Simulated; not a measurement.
LaRu2Si2: what a change of element does

Method: r²SCAN, scalar-relativistic; spin polarisation where moments were expected; PAW, 500 eV, Gaussian smearing of 0.05 eV.

LaRu2Si2 was relaxed to zero pressure in the ThCr2Si2-type structure.

Symmetry: I4/mmm, No. 139, tetragonal system. The conventional cell has a = 4.228 Å, b = 4.228 Å, c = 9.999 Å, α = 90.00°, β = 90.00°, γ = 90.00°. Around La (site symmetry 4/mmm) lie 8 Ru at 3.27 Å and 10 Si at 3.31 to 3.58 Å. Ru (site symmetry -4m2) has 4 Si at 2.38 Å as nearest neighbours. Around Si (site symmetry 4mm) lie 4 Ru at 2.38 Å. Neighbours are those within 15 % of a site's shortest distance, so a longer bond may be listed from one end only.

Results for LaRu2Si2: a (Å) 4.228, c (Å) 9.999, V (Å³/atom) 17.88, shortest unlike bond (Å) 2.38, gap (eV) metal, B0 (GPa) 117, E_f (eV/atom) -0.94.

Task: All La is replaced by Lu and the cell relaxed again in the same space group. What comes out?

Result: LuRu2Si2: a (Å) 4.139, c (Å) 9.407, V (Å³/atom) 16.12, shortest unlike bond (Å) 2.35, gap (eV) metal, B0 (GPa) 169, E_f (eV/atom) -0.93.

The volume changes by −9.8 %, or −3.4 % in mean length, and the shortest unlike bond by -0.03 Å. The bulk modulus goes from 117.4 to 168.7 GPa, as V^−3.5: with like bonding the larger cell is the softer. From La to Lu the volume falls from 17.88 to 16.12 Å³/atom, 0.24 % in length per added proton. This is the lanthanide contraction: the added 4f electrons screen the growing nuclear charge poorly, so the outer shells shrink.

The heavy elements are treated without spin–orbit coupling. All functionals run on datasets generated with PBE. E_f is the formation energy from the elements run alike, at 0 K, without zero-point energy; it is good to about 0.01 eV/atom as a calculation.

All runs used the PAW datasets of the set soft_2.

Wall time of the runs with 5 atoms in the input, where recorded: r2SCAN fixed-volume relaxation (10 runs), 47 to 98 s each; r2SCAN single point (2 runs), 63 to 87 s each. They ran on 4 threads of Arm Neoverse N1 or Arm Neoverse V1. Launch command: `dft run input.yaml --threads 4 --pin off --max-ram 8192MiB --backend cpu --events-out ev --progress --plain --runs-dir out`. The times give a sense of scale, and aren't a controlled comparison. The hosts were shared, so the times are rough. The program was a development build.
